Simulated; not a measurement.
The calculation used DFT PBE, scalar-relativistic, plane waves, PAW. Settings: cutoff 420 eV, Γ-centred meshes spaced at most about 0.3 Å⁻¹, and about 0.25 Å⁻¹ or finer for metals (2π included), Gaussian smearing. No spin polarisation.

All energies are static (0 K, no zero-point motion).

**Question.** Which of these relaxed structures of Si4IrPt2 is the lowest in energy?
A.

```xyz
7
Lattice="4.6805 0.0000 0.0000 0.0000 4.6805 0.0000 0.0000 0.0000 5.0264" Properties=species:S:1:pos:R:3 pbc="T T T"
Si    0.0000    0.0000    1.6873
Si    2.3403    0.0000    0.1132
Si    0.0000    2.3403    0.1132
Si    2.3403    2.3403    3.5631
Ir    0.0000    0.0000    4.3297
Pt    2.3403    0.0000    2.5561
Pt    0.0000    2.3403    2.5561
```

B.

```xyz
7
Lattice="5.9595 -1.8243 0.0000 5.9595 1.8243 0.0000 -0.4130 0.0000 5.1450" Properties=species:S:1:pos:R:3 pbc="T T T"
Si    1.8113    0.0000    4.2119
Si    9.6947    0.0000    0.9331
Si    5.1362    0.0000    3.5777
Si    6.3697    0.0000    1.5673
Ir    0.0000    0.0000    0.0000
Pt    2.2137    0.0000    1.6544
Pt    9.2922    0.0000    3.4906
```

C.

```xyz
7
Lattice="3.6203 0.0000 0.0000 -1.8102 3.1353 0.0000 0.0000 0.0000 10.4103" Properties=species:S:1:pos:R:3 pbc="T T T"
Si    0.0000    2.0902    9.1171
Si    0.0000    2.0902    1.2932
Si    0.0000    2.0902    4.0223
Si    0.0000    2.0902    6.3880
Ir    1.8102    1.0451    0.0000
Pt    1.8102    1.0451    2.7972
Pt    1.8102    1.0451    7.6131
```

**Answer.** B. The next of these, C, lies 58 meV/atom higher. Forms: B C2/m; C P-6m2; A P4mm. Counting Si atoms around Ir and Pt (those within 1.25 times the shortest such distance or 1.15 times the sum of covalent radii, 1.27 where that leaves under three): B has Ir 6, Pt 6; C has Ir 6, Pt 6; A has Ir 6, Pt 6. B holds Si–Si pairs (shortest 2.36 Å); C holds Si–Si pairs (shortest 2.37 Å) (bonds between like non-metal atoms; other contacts aren't counted). All come from invented guesses.

Spin–orbit coupling, which can matter for Ir and Pt, is left out. Cells relaxed within their symmetry can be saddle points. Some candidate types were left out of the draw beforehand, so a known form may be missing.
